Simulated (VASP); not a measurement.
# CoSi2 in VASP: work function with LDA

Aim: the work function of CoSi2 with LDA.

All numbers are computed with VASP 6.6.1; they aren't measurements. Logs are shortened: lines on timing, memory, paths and dates and some standing lists are left out, and cuts for length are marked.

### 1 The slab as given

The cell holds a slab with vacuum, 6 atoms: a = 3.557 Å, b = 3.557 Å, c = 25.852 Å, α = 90.00°, β = 90.00°, γ = 120.00°.

The cell was built by a generator and needn't be a form met in nature.

### 2 Work function, LDA

INCAR reads:

```
SYSTEM = CoSi2
PREC = Accurate
ENCUT = 520
EDIFF = 1E-7
ISMEAR = 1
SIGMA = 0.1
LREAL = .FALSE.
LASPH = .TRUE.
NELM = 150
ALGO = Fast
ISIF = 2
LWAVE = .FALSE.
LCHARG = .TRUE.
LDIPOL = .TRUE.
IDIPOL = 3
DIPOL = 0.5 0.5 0.500
GGA = CA
LVHAR = .TRUE.
LVACPOTAV = .TRUE.
KPAR = 2
```

KPOINTS reads:

```
regular mesh
0
G
  11 11 1
  0 0 0
```

POSCAR reads:

```
CoSi2                                   
1.0
    3.5568744100      0.0000000000      0.0000000000
   -1.7784372000      3.0803435300      0.0000000000
    0.0000000000      0.0000000000     25.8518045800
  Si              Co            
     4     2
Direct
     0.6666669999999968    0.3333330000000032    0.4083023660310864
     0.0000000000000000    0.0000000000000000    0.4723005774825937
     0.3333340000000007    0.6666659999999993    0.5276994225174062
     0.6666669999999968    0.3333330000000032    0.5916976339689135
     0.3333340000000007    0.6666659999999993    0.4379977498298563
     0.0000000000000000    0.0000000000000000    0.5620060901701417
```

Potentials or basis: VASP PAW LDA potentials, release 64 (Si, Co).

Command:

```console
> cat potpaw_LDA.64/Si/POTCAR potpaw_LDA.64/Co/POTCAR > POTCAR
> mpirun -np 2 vasp_std > vasp.out
```

OUTCAR:

```text
SYSTEM = CoSi2
   PREC = Accurate
   ENCUT = 520
   EDIFF = 1E-7
   ISMEAR = 1
   LREAL = .FALSE.
   LASPH = .TRUE.
   NELM = 150
   ISIF = 2
   GGA = CA

 ion  position               nearest neighbor table
   1  0.667  0.333  0.408-   5 2.19   5 2.19   5 2.19   2 2.64   2 2.64   2 2.64
   2  0.000  0.000  0.472-   5 2.24   5 2.24   5 2.24   6 2.32   3 2.50   3 2.50   3 2.50   1 2.64
                             1 2.64   1 2.64
   3  0.333  0.667  0.528-   6 2.24   6 2.24   6 2.24   5 2.32   2 2.50   2 2.50   2 2.50   4 2.64
                             4 2.64   4 2.64
   4  0.667  0.333  0.592-   6 2.19   6 2.19   6 2.19   3 2.64   3 2.64   3 2.64
   5  0.333  0.667  0.438-   1 2.19   1 2.19   1 2.19   2 2.24   2 2.24   2 2.24   3 2.32
   6  0.000  0.000  0.562-   4 2.19   4 2.19   4 2.19   3 2.24   3 2.24   3 2.24   2 2.32

  LATTYP: Found a hexagonal cell.
 ALAT       =     3.5568744100
 C/A-ratio  =     7.2681240888

  Lattice vectors:

 A1 = (   3.5568744100,   0.0000000000,   0.0000000000)
 A2 = (  -1.7784372000,   3.0803435300,   0.0000000000)
 A3 = (   0.0000000000,   0.0000000000,  25.8518045800)

Analysis of symmetry for initial positions (statically):
=====================================================================
 Subroutine PRICEL returns:
 Original cell was already a primitive cell.

 Routine SETGRP: Setting up the symmetry group for a
 hexagonal supercell.

 Subroutine GETGRP returns: Found 12 space group operations
 (whereof  6 operations were pure point group operations)
 out of a pool of 24 trial point group operations.

The static configuration has the point symmetry C_3v.
 The point group associated with its full space group is D_3d.

Analysis of symmetry for dynamics (positions and initial velocities):
=====================================================================
 Subroutine PRICEL returns:
 Original cell was already a primitive cell.

 Routine SETGRP: Setting up the symmetry group for a
 hexagonal supercell.

 Subroutine GETGRP returns: Found 12 space group operations
 (whereof  6 operations were pure point group operations)
 out of a pool of 24 trial point group operations.

The dynamic configuration has the point symmetry C_3v.
 The point group associated with its full space group is D_3d.

 Subroutine INISYM returns: Found 12 space group operations
 (whereof  6 operations are pure point group operations),
 and found     1 'primitive' translations

----------------------------------------------------------------------------------------

                                     Primitive cell

  volume of cell :     283.2426

  direct lattice vectors                    reciprocal lattice vectors
     3.556874410  0.000000000  0.000000000     0.281145715  0.162319557  0.000000000
    -1.778437200  3.080343530  0.000000000     0.000000000  0.324639116  0.000000000
     0.000000000  0.000000000 25.851804580     0.000000000  0.000000000  0.038682019

  length of vectors
     3.556874410  3.556874349 25.851804580     0.324639110  0.324639116  0.038682019

  position of ions in fractional coordinates (direct lattice)
     0.666667000  0.333333000  0.408302366
     0.000000000  0.000000000  0.472300577
     0.333334000  0.666666000  0.527699423
     0.666667000  0.333333000  0.591697634
     0.333334000  0.666666000  0.437997750
     0.000000000  0.000000000  0.562006090

  ion indices of the primitive-cell ions
   primitive index   ion index
                 1           1
                 2           2
                 3           3
                 4           4
                 5           5
                 6           6

----------------------------------------------------------------------------------------

 KPOINTS: regular mesh

Automatic generation of k-mesh.
 Grid dimensions read from file:
 generate k-points for:   11   11    1

 Generating k-lattice:

  Cartesian coordinates                     Fractional coordinates (reciprocal lattice)
     0.025558701  0.014756323  0.000000000     0.090909091  0.000000000  0.000000000
     0.000000000  0.029512647  0.000000000     0.000000000  0.090909091  0.000000000
     0.000000000  0.000000000  0.038682019     0.000000000  0.000000000  1.000000000

  Length of vectors
     0.029512646  0.029512647  0.038682019

  Shift w.r.t. Gamma in fractional coordinates (k-lattice)
     0.000000000  0.000000000  0.000000000

 Subroutine IBZKPT returns following result:
 ===========================================

 Found     16 irreducible k-points:

 Following reciprocal coordinates:
            Coordinates               Weight
  0.000000  0.000000  0.000000      1.000000
  0.090909 -0.000000  0.000000      6.000000
  0.181818 -0.000000  0.000000      6.000000
  0.272727  0.000000  0.000000      6.000000
  0.363636 -0.000000  0.000000      6.000000
  0.454545 -0.000000  0.000000      6.000000
[... 8 lines left out ...]
  0.272727  0.272727  0.000000      6.000000
  0.363636  0.272727  0.000000      6.000000
   k-points           NKPTS =     16   k-points in BZ     NKDIM =     16   number of bands    NBANDS=     21
   number of dos      NEDOS =    301   number of ions     NIONS =      6
   total plane-waves  NPLWV = 150528
   dimension x,y,z NGX =    28 NGY =   28 NGZ =  192
   dimension x,y,z NGXF=    56 NGYF=   56 NGZF=  384
   ions per type =               4   2
   NGX,Y,Z   is equivalent  to a cutoff of  13.09, 13.09, 12.35 a.u.
   NGXF,Y,Z  is equivalent  to a cutoff of  26.17, 26.17, 24.69 a.u.
 SYSTEM =  CoSi2
   PREC   = accura    normal or accurate (medium, high low for compatibility)
   ISTART =      0    job   : 0-new  1-cont  2-samecut
   ICHARG =      2    charge: 1-file 2-atom 10-const
   ISPIN  =      1    spin polarized calculation?
   LNONCOLLINEAR =      F non collinear calculations
   LSORBIT =      F    spin-orbit coupling
   LASPH  =      T    aspherical Exc in radial PAW
   ENCUT  =  520.0 eV  38.22 Ry    6.18 a.u.   6.61  6.61 48.07*2*pi/ulx,y,z
   NELM   =    150;   NELMIN=  2; NELMDL= -5     # of ELM steps
   EDIFF  = 0.1E-06   stopping-criterion for ELM
   LREAL  =      F    real-space projection
   EDIFFG = 0.1E-05   stopping-criterion for IOM
   NSW    =      0    number of steps for IOM
   IBRION =     -1    ionic relax: 0-MD 1-quasi-New 2-CG
   NFREE  =      0    steps in history (QN), initial steepest desc. (CG)
   ISIF   =      2    stress and relaxation
   ISYM   =      2    0-nonsym 1-usesym 2-fastsym
   POTIM  = 0.5000    time-step for ionic-motion
   TEBEG  =    0.0;   TEEND  =   0.0 temperature during run
   PSTRESS=    0.0 pullay stress
   NELECT =      34.0000    total number of electrons
   NUPDOWN=      -1.0000    fix difference up-down
   EMIN   =  10.00;   EMAX   =-10.00  energy-range for DOS
   EFERMI =   0.00;   METHOD = LEGACY
   ISMEAR =     1;   SIGMA  =   0.10  broadening in eV -4-tet -1-fermi 0-gaus
   EFERMI_NEDOS =   21; number of points for ismear=-14 and -15
   IALGO  =     68    algorithm
   IMIX   =      4    mixing-type and parameters
     AMIX     =   0.40;   BMIX     =  1.00
     AMIX_MAG =   1.60;   BMIX_MAG =  1.00
  volume/ion in A,a.u.               =      47.21       318.57
  Fermi-wavevector in a.u.,A,eV,Ry     =   0.807573  1.526091  8.873361  0.652174
  Thomas-Fermi vector in A             =   1.916217
   LORBIT       =      0    0 simple, 1 ext, 2 COOP (PROOUT), +10 PAW based schemes
   GGA     = CA    functional components
   LHFCALC =     F    Hartree Fock is set to
   AEXX    =    0.0000 exact exchange contribution
   IVDW    =     0    specifies the selected vdW correction
   LEPSILON=     F    determine dielectric tensor
   LRPA    =     F    only Hartree local field effects (RPA)
 non-spin polarized calculation
 RMM-DIIS sequential band-by-band and
 Methfessel and Paxton  Order N= 1 SIGMA  =   0.10
  energy-cutoff  :      520.00
  volume of cell :      283.24
 maximum number of plane-waves:      7729
 NGX is ok and might be reduce to    28
   NGX = 13   NGY = 13   NGZ = 97

 dipolmoment           0.000000      0.000000     -0.000000 electrons x Angstroem

 number of electron      33.9999999 magnetization

 dipolmoment           0.000000      0.000000      0.000843 electrons x Angstroem

 Free energy of the ion-electron system (eV)
  ---------------------------------------------------
  ext. energy  EPLUGINS =         0.00000000
  ---------------------------------------------------
  free energy    TOTEN  =       -41.12240705 eV

  energy without entropy =      -41.12139344  energy(sigma->0) =      -41.12206918

 E-fermi :  -0.8283     XC(G=0):  -3.8210

 val. band max:       -1.0519807775   @ k =   0.1818  -0.0000   0.0000
 cond. band min:      -0.8243436232   @ k =   0.0909   0.0909   0.0000
 fundamental gap:      0.2276371544
 Fermi energy:        -0.8282514248

 k-point     1 :       0.0000    0.0000    0.0000
  band No.  band energies     occupation
      1     -14.0907      2.00000
      2     -11.8928      2.00000
      3      -8.8546      2.00000
      4      -5.0670      2.00000
      5      -4.9526      2.00000
      6      -4.9526      2.00000
[... 13 lines left out ...]
     20       2.7218      0.00000
     21       3.2906      0.00000

 k-point     2 :       0.0909   -0.0000    0.0000
  band No.  band energies     occupation
      1     -13.9655      2.00000
      2     -11.7652      2.00000
      3      -8.7701      2.00000
      4      -5.4526      2.00000
      5      -4.9305      2.00000
      6      -4.8602      2.00000
[... 13 lines left out ...]
     20       2.3678      0.00000
     21       2.7411      0.00000
[... 295 lines left out ...]
      5      -6.2658      2.00000
      6      -6.0756      2.00000
[... 13 lines left out ...]
     20       0.5030     -0.00000
     21       2.4953      0.00000

 k-point    16 :       0.3636    0.2727    0.0000
  band No.  band energies     occupation
      1     -10.0982      2.00000
      2      -9.6710      2.00000
      3      -8.7147      2.00000
      4      -8.3089      2.00000
      5      -6.4969      2.00000
      6      -5.8408      2.00000
[... 13 lines left out ...]
     20       0.2120     -0.00000
     21       2.6245      0.00000

------------------------ aborting loop because EDIFF is reached ----------------------------------------

  FORCE on cell =-STRESS in cart. coord.  units (eV):
  Direction    XX          YY          ZZ          XY          YZ          ZX
  --------------------------------------------------------------------------------------
  -------------------------------------------------------------------------------------
  Total        5.3019661      5.3019659     -0.0306076      0.0000000      0.0000000      0.0000000
  in kB       29.9908641     29.9908628     -0.1731334      0.0000000      0.0000000      0.0000000
  external PRESSURE =      19.9361979 kB  Pullay stress =       0.0000000 kB

 VOLUME and BASIS-vectors are now :
 -----------------------------------------------------------------------------
  energy-cutoff  :      520.00
  volume of cell :      283.24
      direct lattice vectors                 reciprocal lattice vectors
     3.556874410  0.000000000  0.000000000     0.281145715  0.162319557  0.000000000
    -1.778437200  3.080343530  0.000000000     0.000000000  0.324639116  0.000000000
     0.000000000  0.000000000 25.851804580     0.000000000  0.000000000  0.038682019

 POSITION                                       TOTAL-FORCE (eV/Angst)
 -----------------------------------------------------------------------------------
      1.77844      1.02678     10.55535        -0.000000      0.000000      0.007004
      0.00000      0.00000     12.20982        -0.000000      0.000000      0.010153
      0.00000      2.05356     13.64198         0.000000     -0.000000     -0.010153
      1.77844      1.02678     15.29645        -0.000000     -0.000000     -0.007004
      0.00000      2.05356     11.32303        -0.000000      0.000000     -0.008843
      0.00000      0.00000     14.52887         0.000000     -0.000000      0.008843
 -----------------------------------------------------------------------------------
    total drift:                               -0.000038      0.000022      0.075359

  FREE ENERGIE OF THE ION-ELECTRON SYSTEM (eV)
  ---------------------------------------------------
  free  energy   TOTEN  =       -41.1224070550 eV

  energy  without entropy=      -41.1213934396  energy(sigma->0) =      -41.12206918

 vacuum level on the upper side and lower side of the slab         3.999         3.986
```

It took 2.7 min on 2 MPI ranks of AMD EPYC 7R43 (Zen 3), shared host; peak memory 0.31 GiB.

Results:

| Property | Result |
| --- | --- |
| Free energy | -41.1224 eV |
| Largest force | 0.010 eV/Å |
| Band gap on the k mesh | none (metal or under the smearing width) |
| Work function of the upper face | 4.83 eV |
| Work function of the lower face | 4.81 eV |

Forces in eV/Å, atoms in the order of the input:
```
Si   0.000  0.000  0.007
Si   0.000  0.000  0.010
Si   0.000  0.000 -0.010
Si   0.000  0.000 -0.007
Co   0.000  0.000 -0.009
Co   0.000  0.000  0.009
```
